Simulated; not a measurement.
Level of theory: DFT PBE, scalar-relativistic, plane waves, PAW. Settings: cutoff 420 eV, Γ-centred meshes spaced at most about 0.3 Å⁻¹, and about 0.25 Å⁻¹ or finer for metals (2π included), Gaussian smearing. No spin polarisation.

Each guess is relaxed in cell and atoms at zero pressure, on a coarse mesh first where it starts far from rest and then on a converged one. The steps can't lower the symmetry of the start, but it can rise. Energies are static (0 K, no zero-point motion).

Two unrelaxed guesses for Lu2Si2O:

A.

```xyz
5
Lattice="-1.9664 1.9664 4.8010 1.9664 -1.9664 4.8010 1.9664 1.9664 -4.8010" Properties=species:S:1:pos:R:3 pbc="T T T"
Lu    0.0000    0.0000    6.1276
Lu    0.0000    0.0000    3.4744
Si    1.9664    0.0000    2.4005
Si    0.0000    1.9664    2.4005
O     0.0000    0.0000    0.0000
```

B.

```xyz
10
Lattice="4.1235 0.0000 0.0000 0.0000 4.1235 0.0000 0.0000 0.0000 9.1957" Properties=species:S:1:pos:R:3 pbc="T T T"
Lu    0.0000    0.0000    4.5978
Lu    2.0617    2.0617    4.5978
Lu    0.0000    2.0617    8.0408
Lu    2.0617    0.0000    1.1549
Si    0.0000    0.0000    0.0000
Si    2.0617    2.0617    0.0000
Si    0.0000    2.0617    5.7330
Si    2.0617    0.0000    3.4626
O     0.0000    2.0617    2.1803
O     2.0617    0.0000    7.0154
```

Question: Where do they end, and which end is lower?

Answer: A ends lower, by 117 meV/atom. A: I4/mmm at 14.9 Å³/atom → I4/mmm at 17.4 Å³/atom; B: P4/nmm at 15.6 Å³/atom → P4/nmm at 25.6 Å³/atom. Counting Lu or Si atoms around O (for each partner element, those within 1.25 times its shortest distance or 1.15 times the sum of covalent radii, where it is the nearest in units of that sum or under 1.3; a plus sign parts groups by distance over the sum of covalent radii), the end of A has O 8 and the end of B has O 4+1. The end of A holds Si–Si nets (shortest 2.41 Å); in the end of B the shortest Si–Si distance is 3.20 Å. End of A. Conventional cell: a = 3.407 Å, c = 14.948 Å. Around Lu lie 4 Si at 2.81 Å, 4 O at 2.84 Å, 1 Lu at 3.00 Å and 4 Lu at 3.41 Å; Si is surrounded by 4 Si at 2.41 Å and 4 Lu at 2.81 Å; O has 8 Lu at 2.84 Å and 4 O at 3.41 Å. End of B. Conventional cell: a = 4.528 Å, c = 12.489 Å. Lu on a site of symmetry -4m2 has 4 O at 2.27 Å and 4 Si at 2.90 Å; around Si on a site of symmetry -4m2 lie 4 Lu at 2.85 Å and 4 Si at 3.20 Å; O has 1 Si at 1.93 Å and 4 Lu at 2.27 Å; 2 more sites not described.

Ends held by symmetry can be saddle points. Neither end is the lowest form computed: that has space group P3m1 (No. 156) and lies 218 meV/atom below the better end. Some candidate types were left out of the draw beforehand, so a known form may be missing.
